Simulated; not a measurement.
Computed with DFT PBE, scalar-relativistic, plane waves, PAW, and for the lanthanide a 4f-in-core norm-conserving potential. Cutoff 770 eV, Γ-centred meshes of about 0.25 Å⁻¹ or finer for metals and 0.3 Å⁻¹ for insulators (2π included), Gaussian smearing. No spin polarisation.

Temperature and zero-point effects are left out.

Two relaxed structures of RbEr3:

A.

Space group P-6m2 (No. 187). a = 3.617 Å, b = 3.617 Å, c = 12.915 Å, α = 90.00°, β = 90.00°, γ = 120.00°
```tsv
atom	site	symmetry	x	y	z
Rb	1a	-6m2	0.0000	0.0000	0.0000
Er	1b	-6m2	0.0000	0.0000	0.5000
Er	2i	3m.	0.6667	0.3333	0.2907
```

B.

Space group P4/mmm (No. 123). a = 3.619 Å, b = 3.619 Å, c = 11.653 Å, α = 90.00°, β = 90.00°, γ = 90.00°
```csv
atom,site,symmetry,x,y,z
Rb,1a,4/mmm,0.0000,0.0000,0.0000
Er,2h,4mm,0.5000,0.5000,0.6945
Er,1b,4/mmm,0.0000,0.0000,0.5000
```

Problem. Which form is favoured at zero pressure, and by what margin per atom?

Solution. A is lower, by 25 meV/atom. A has Rb and Er ordered on hcp sites, space group P-6m2 (No. 187), 36.6 Å³/atom and no gap on its mesh; B has Rb and Er ordered on fcc sites, space group P4/mmm (No. 123), 38.1 Å³/atom and no gap. Counting all near atoms (those within 1.25 times the shortest distance at each site; a plus sign parts nearer from farther groups; a slash parts the counts of unlike sites), A has Rb 6+6, Er 9/12 and B has Rb 4+8, Er 8/12. The denser one is the lower, and pressure would at first widen the difference. Even the lower one lies +0.29 eV/atom against the reference forms of the elements (uncorrected), so neither is stable at this level. In A, Rb has 6 Rb at 3.62 Å and 6 Er at 4.30 Å; Er on a site of symmetry -6m2 is surrounded by 12 Er at 3.42–3.62 Å; Er on a site of symmetry 3m has 9 Er at 3.42–3.62 Å and 3 Rb at 4.30 Å. In B, Rb has 4 Rb at 3.62 Å and 8 Er at 4.38 Å; Er on a site of symmetry 4mm is surrounded by 8 Er at 3.42–3.62 Å and 4 Rb at 4.38 Å; Er on a site of symmetry 4/mmm is surrounded by 12 Er at 3.42–3.62 Å. Both come from trial cells of a structure search.

For metals, differences of a few meV/atom aren't resolved. With atoms moved at random, A came back. B had no clear such test and can be a saddle point.

The lanthanide is trivalent by construction, without f bands, f moments or other valences.

Wall times, where recorded: PBE cell relaxation (2 runs, 4 atoms), 3.2 min each on one thread; PBE phonon run, 12 min on 3 threads. They ran on Arm Neoverse V1. Launch command of the longest: `dft run input.yaml --threads 3 --pin off --max-ram 8448MiB --backend cpu --events-out ev --progress --plain --runs-dir out`. Each time covers all that its run computed. The hosts were shared, and the program was a development build.
